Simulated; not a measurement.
An input:

```yaml
crystal:
  lattice:
    - [0.0, 2.549908206, 2.549908206]
    - [2.549908206, 0.0, 2.549908206]
    - [2.549908206, 2.549908206, 0.0]
  atoms:
    - { symbol: Cr, position: [0.125, 0.125, 0.125] }
    - { symbol: Cr, position: [0.875, 0.875, 0.875] }
hamiltonian:
  xc: pbe
  pseudopotentials:
    kind: paw_fr
    paw:
      Cr: "pseudopotentials/Cr.paw"
basis:
  ecutwfc: 420
  fft_grid_basis: typed
kpoints:
  mp_grid: { grid: [11, 11, 11], shift: [0, 0, 0] }
magnetization:
  noncollinear: true
  spin_orbit: true
scf:
  occupations: { method: fermi_dirac, width: 0.1 }
```

Terminal output

```
Engine: dft, x86_64-unknown-linux-gnu
Pseudopotentials: kind: paw_fr
Pseudopotential: Cr, paw_fr, valence charge 14, recommended cutoff 420 eV (normal) 
Functional definition: PBE
  parameter kappa = 0.804
  parameter beta = 0.06672455060314922
  exchange = pbe_x(kappa = kappa, mu = beta*pi^2/3)
  correlation = pbe_c(beta = beta)
non-collinear run that drives no moment, with spin-orbit: no starting moment large enough to seed its density (crystal.atoms[].spin), no starting occupations that ask for one, no magnetisation constraint and no magnetic field, so the semilocal B_xc is pinned to zero
Crystal: 2 atoms, lattice volume = 33.159 Å³
Basis set: ecut = 420 eV, 645 PW (Γ)
Bands: 36, of which v1, the nominal top of the filled ones, is band 28 counted from 1 (27 counted from 0)
Symmetry: 48 space group operations + 48 with time reversal
Magnetic group: BNS 227.129 (UNI 1631), of the structure as read, at distance tolerance 3.2e-5 Å
k-points: 56 of 1331
Projection manifold: j_resolved (fully-relativistic pseudo-atomic orbitals)
Non-local potential: Cr, projectors of the file, l = 0: 3, l = 1: 4, l = 2: 6, l = 3: 2
PAW form: soft (Blöchl's): semilocal exchange-correlation on the pseudo side does not see the compensation charge
PAW one-centre angular grid: Cr, 590 points (default); XC on 64 Gauss nodes
Initial density: superposition of atomic densities (chi_scale 0.1, normalization cell)
Initial wavefunctions: pseudopotential atomic-orbital guess
Functional: x = pbe(κ = 0.804, μ = 0.2195149727645171), c = pbe(β = 0.06672455060314922)
SCF iter   1: F=—  HF=-6752.444561 eV  |F-HF|=—  |Δ(HF+E_count)|=         —  Δρ=1.26e-1  dr2=4.26e0  dr2_m=0.00e0 (ungated)  ethr=3.10e-3  |M|=0.00e0 ∫|m|=0.00e0 μB  |m|>n=0.0e0 m-floor=0.0e0 τ_xc=0.0e0  β_m=0.30  ⟨swp⟩=5.9  Hψ=4673  notcnv=0
spin=Noncollinear: Kerker preconditioning applied to the charge; magnetization (m_x, m_y, m_z) channels mix plain (no charge-response kernel on spin).
SCF iter   2: F=—  HF=-6751.584648 eV  |F-HF|=—  |Δ(HF+E_count)|=   8.60e-1  Δρ=5.82e-2  dr2=8.51e-1  dr2_m=0.00e0 (ungated)  ethr=3.10e-3  |M|=0.00e0 ∫|m|=0.00e0 μB  |m|>n=0.0e0 m-floor=0.0e0 τ_xc=0.0e0  β_m=0.40  ⟨swp⟩=3.1  Hψ=2228  notcnv=0
SCF iter   3: F=—  HF=-6751.431544 eV  |F-HF|=—  |Δ(HF+E_count)|=   1.53e-1  Δρ=2.02e-2  dr2=5.10e-2  dr2_m=0.00e0 (ungated)  ethr=3.04e-3  |M|=0.00e0 ∫|m|=0.00e0 μB  |m|>n=0.0e0 m-floor=0.0e0 τ_xc=0.0e0  β_m=0.68  ⟨swp⟩=2.2  Hψ=1634  notcnv=0
SCF iter   4: F=—  HF=-6751.440410 eV  |F-HF|=—  |Δ(HF+E_count)|=   8.87e-3  Δρ=3.16e-3  dr2=1.57e-3  dr2_m=0.00e0 (ungated)  ethr=1.82e-4  |M|=0.00e0 ∫|m|=0.00e0 μB  |m|>n=0.0e0 m-floor=0.0e0 τ_xc=0.0e0  β_m=0.84  ⟨swp⟩=2.3  Hψ=1849  notcnv=0
SCF iter   5: F=—  HF=-6751.441171 eV  |F-HF|=—  |Δ(HF+E_count)|=   7.61e-4  Δρ=1.59e-3  dr2=8.21e-4  dr2_m=0.00e0 (ungated)  ethr=5.59e-6  |M|=0.00e0 ∫|m|=0.00e0 μB  |m|>n=0.0e0 m-floor=0.0e0 τ_xc=0.0e0  β_m=0.82  ⟨swp⟩=2.2  Hψ=1801  notcnv=0
SCF iter   6: F=—  HF=-6751.440976 eV  |F-HF|=—  |Δ(HF+E_count)|=   1.95e-4  Δρ=3.99e-4  dr2=2.98e-5  dr2_m=0.00e0 (ungated)  ethr=2.93e-6  |M|=0.00e0 ∫|m|=0.00e0 μB  |m|>n=0.0e0 m-floor=0.0e0 τ_xc=0.0e0  β_m=0.91  ⟨swp⟩=2.6  Hψ=1809  notcnv=0
SCF iter   7: F=—  HF=-6751.440973 eV  |F-HF|=—  |Δ(HF+E_count)|=   2.23e-6  Δρ=6.72e-5  dr2=1.94e-6  dr2_m=0.00e0 (ungated)  ethr=1.07e-7  |M|=0.00e0 ∫|m|=0.00e0 μB  |m|>n=0.0e0 m-floor=0.0e0 τ_xc=0.0e0  β_m=0.95  ⟨swp⟩=2.9  Hψ=1843  notcnv=0
SCF iter   8: F=-6751.440973 eV  HF=-6751.440973 eV  |F-HF|=1.00e-8  |Δ(HF+E_count)|=   2.96e-7  Δρ=1.18e-5  dr2=7.34e-8  dr2_m=0.00e0 (ungated)  ethr=3.57e-10  |M|=0.00e0 ∫|m|=0.00e0 μB  |m|>n=0.0e0 m-floor=0.0e0 τ_xc=0.0e0  ⟨swp⟩=1.5  Hψ=2583  notcnv=0
SCF 1 converged in 8 iterations: F = -6751.440973 eV  dr2 = 7.34e-8
SCF converged after 8 iterations
Magnetization: |M| = 0.0000 μB,  M = (+0.0000, +0.0000, +0.0000) μB
Absolute magnetization: 0.0000 μB (∫|m|)
  site 0: m = (+0.0000, +0.0000, +0.0000) μB, |m| = 0.0000 μB  (R = 0.91 Å)
  site 1: m = (+0.0000, +0.0000, +0.0000) μB, |m| = 0.0000 μB  (R = 0.91 Å)
Free energy (F): -6751.440973 eV
Harris-Foulkes:  -6751.440973 eV  (|F-HF|=1.00e-8)
Internal energy: -6751.305738 eV  (E = F + TS)
E sigma→0 (E₀):  -6751.373356 eV
Entropy (-TS):   -0.135235 eV (-67.617 meV/atom)
Fermi energy:    12.115509 eV
--- Per-component energies (eV) ---
  E_band       = -467.598405
  E_kinetic    = 690.715926
  E_local      = -3428.616283  (includes V_loc(G=0)·N_el)
  E_nonlocal   = 168.990540
  E_hartree    = 1474.414133
  E_xc         = -276.344437
  E_vxc        = -352.296251  (∫ρ·V_xc dr)
  E_paw        = -2399.315183  (= ΣΔE_a)
  E_vpaw       = -495.209419  (= ΣTr[D̂ρ^β])
  E_aug_tail   = 0.000898  (compensation charges beyond the density's cutoff)
  E_ewald      = -2981.151332
  E_smearing   = -0.135235  (= −TS)
  E_closure    = 0.000000  (closes the sum)
  Σ components = -6751.440973   (vs F -6751.440973, Δ=0.00e0)
```

Command:

```sh
dft run input.yaml --threads 1 --pin off --max-ram 3584MiB --backend cpu --events-out ev --progress --plain --runs-dir out
```

On 1 thread of Intel(R) Xeon(R) Platinum 8259CL CPU @ 2.50GHz (Skylake/Cascade Lake) (shared host) this took about 14 s of wall time and 12 s of CPU time.
